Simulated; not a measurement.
MoAsS: input and output

Input file of the program:

```yaml
crystal:
  lattice:
    - [5.929106, 0.0, 0.0]
    - [0.0, 5.849759, 0.0]
    - [-2.196647, 0.0, 5.514052]
  atoms:
    - { symbol: Mo, position: [0.28353, 0.99357, 0.29429] }
    - { symbol: Mo, position: [0.71647, 0.49357, 0.20571] }
    - { symbol: Mo, position: [0.71647, 0.00643, 0.70571] }
    - { symbol: Mo, position: [0.28353, 0.50643, 0.79429] }
    - { symbol: As, position: [0.14746, 0.13055, 0.86937] }
    - { symbol: As, position: [0.85254, 0.63055, 0.63063] }
    - { symbol: As, position: [0.85254, 0.86945, 0.13063] }
    - { symbol: As, position: [0.14746, 0.36945, 0.36937] }
    - { symbol: S, position: [0.6551, 0.1311, 0.3211] }
    - { symbol: S, position: [0.3449, 0.6311, 0.1789] }
    - { symbol: S, position: [0.3449, 0.8689, 0.6789] }
    - { symbol: S, position: [0.6551, 0.3689, 0.8211] }
  symmetry: { tolerance: 0.0003 }
kpoints:
  mp_grid: { grid: [5, 5, 5], shift: [0, 0, 0] }
  band_path:
    path:
      - [0.0, 0.0, 0.0]
      - [0.0, 0.5, 0.0]
      - [0.0, 0.5, 0.5]
      - [0.0, 0.0, 0.5]
      - [0.0, 0.0, 0.0]
      - [-0.5, 0.0, 0.5]
      - [-0.5, 0.5, 0.5]
      - [0.0, 0.5, 0.0]
      - [-0.5, 0.5, 0.0]
      - [-0.5, 0.0, 0.0]
      - [0.0, 0.0, 0.0]
    npoints: 6
magnetization:
  spin_polarized: false
scf:
  occupations: { method: fermi_dirac, width: 0.0296 }
  lower_state_search: "off"
  max_iter: 200
hamiltonian:
  pseudopotentials: { kind: paw }
  xc: r2scan
basis:
  ecutwfc: 500
  fft_grid_basis: typed
output:
  forces: true
  stress: true
  eigenvalues: true
  bader: true
  populations: true
  elf: true
  write_potential: true
  volumetric_format: npy
  dos:
    e_range: [-12, 8]
    de: 0.05
    projected: { site_lists: { As: [As], Mo: [Mo], S: [S] } }
checkpoint:
  read: saved_state
```

The run starts from an earlier solution of this cell. 

Excerpt of what it printed:

```
Pseudopotentials: kind: paw
Pseudopotential: Mo, paw, valence charge 14, recommended cutoff 500 eV (meta_gga), Mo.paw
Pseudopotential: As, paw, valence charge 15, recommended cutoff 500 eV (meta_gga), As.paw
Pseudopotential: S, paw, valence charge 6, recommended cutoff 500 eV (meta_gga), S.paw
Functional definition: r2SCAN
  exchange = r2scan_x(k0 = k0, k1 = k1, a1 = a1)
  correlation = r2scan_c
Crystal: 12 atoms, lattice volume = 191.249 Å³
Basis set: ecut = 500 eV, 4833 PW (Γ), exchange–correlation on 180×180×180 points (64 copies of the dense FFT grid, shifted against one another)
Bands: 84, of which v1, the nominal top of the filled ones, is band 70 counted from 1 (69 counted from 0)
Symmetry: 4 space group operations
Space group: P21/c (ITA 14), of the structure as read, at distance tolerance 1.7e-3 Å
k-points: 39 of 125
Initial density: read from a saved state, or passed on in memory by an earlier SCF of this step, an earlier step, the calling program or the single point that the run made first
Functional: x = r2scan, c = r2scan; τ floored in thin density (d = 2e-4 eV/Å³)
Free energy (F): -42952.9029 eV
Harris-Foulkes:  -42952.9029 eV  (|F-HF|=3.51e-9)
Internal energy: -42952.8639 eV  (E = F + TS)
E sigma→0 (E₀):  -42952.8834 eV
Entropy (-TS):   -0.0390 eV (-3.249 meV/atom)
Fermi energy:    14.4042 eV
--- Per-component energies (eV) ---
  E_band       = -1147.7154
  E_kinetic    = 2650.4448
  E_local      = -10917.5272  (includes V_loc(G=0)·N_el)
  E_nonlocal   = -1992.0896
  E_hartree    = 5247.0151
  E_xc         = -1394.5368
  E_vxc        = -1764.8080  (∫ρ·V_xc dr)
  E_paw        = -22701.0213  (= ΣΔE_a)
  E_vpaw       = 278.1905  (= ΣTr[D̂ρ^β])
  E_aug_tail   =  0.0000  (compensation charges beyond the density's cutoff)
  E_vtau       = 104.0445  (kinetic-family band-sum trace: ∫τ·v_τ [+ j·A + Jᵃ·Aᵃ] dr)
  E_ewald      = -13837.9954
  E_core_change = -7.1535  (= ΣΔE_core)
  E_smearing   = -0.0390  (= −TS)
--- Forces (eV/Å), atoms counted from 1 ---
  atom   1  Mo     0.5690     0.3489     1.0235
  atom   2  Mo    -0.5690     0.3489    -1.0235
  atom   3  Mo    -0.5690    -0.3489    -1.0235
  atom   4  Mo     0.5690    -0.3489     1.0235
  atom   5  As     0.2360     0.3670    -0.9684
  atom   6  As    -0.2360     0.3670     0.9684
  atom   7  As    -0.2360    -0.3670     0.9684
  atom   8  As     0.2360    -0.3670    -0.9684
  atom   9  S      0.6475    -0.3300     0.0536
  atom  10  S     -0.6475    -0.3300    -0.0536
  atom  11  S     -0.6475     0.3300    -0.0536
  atom  12  S      0.6475     0.3300     0.0536
--- Stress (GPa, compression-positive) ---
       22.8479       0.0000      -4.3896
        0.0000      29.1474       0.0000
       -4.3896       0.0000      20.6716
  P = ⅓ Tr σ = 24.2223 GPa (242.223 kbar)
--- Löwdin populations: 12 sites ---
  site symbol       q [e]
     0     Mo     13.8473
     1     Mo     13.8473
     2     Mo     13.8473
     3     Mo     13.8473
     4     As     15.0291
     5     As     15.0291
     6     As     15.0291
     7     As     15.0291
     8      S      5.9316
     9      S      5.9316
    10      S      5.9316
    11      S      5.9316
  spilling = 0.0055 (of n_electrons = 140.0000)
--- Bader charges: 12 sites ---
  site symbol  charge [e]  shift [e]
     0     Mo      1.0231     0.0001
     1     Mo      1.0231     0.0001
     2     Mo      1.0231     0.0001
     3     Mo      1.0231     0.0001
     4     As     -0.2445     0.0017
     5     As     -0.2445     0.0017
     6     As     -0.2444     0.0017
     7     As     -0.2444     0.0017
     8      S     -0.7787     0.0017
     9      S     -0.7787     0.0017
    10      S     -0.7787     0.0017
    11      S     -0.7787     0.0017
```

Origin: a known structure type with other elements, at an estimated volume, so it need not be a known compound. Caveats: many states at the Fermi level without spin polarisation, so a magnetic state may lie lower; atoms or cell far from equilibrium.

The run behind this (12 atoms in its input) took 3 min of wall time on one thread (processor not recorded). The program was a development build.
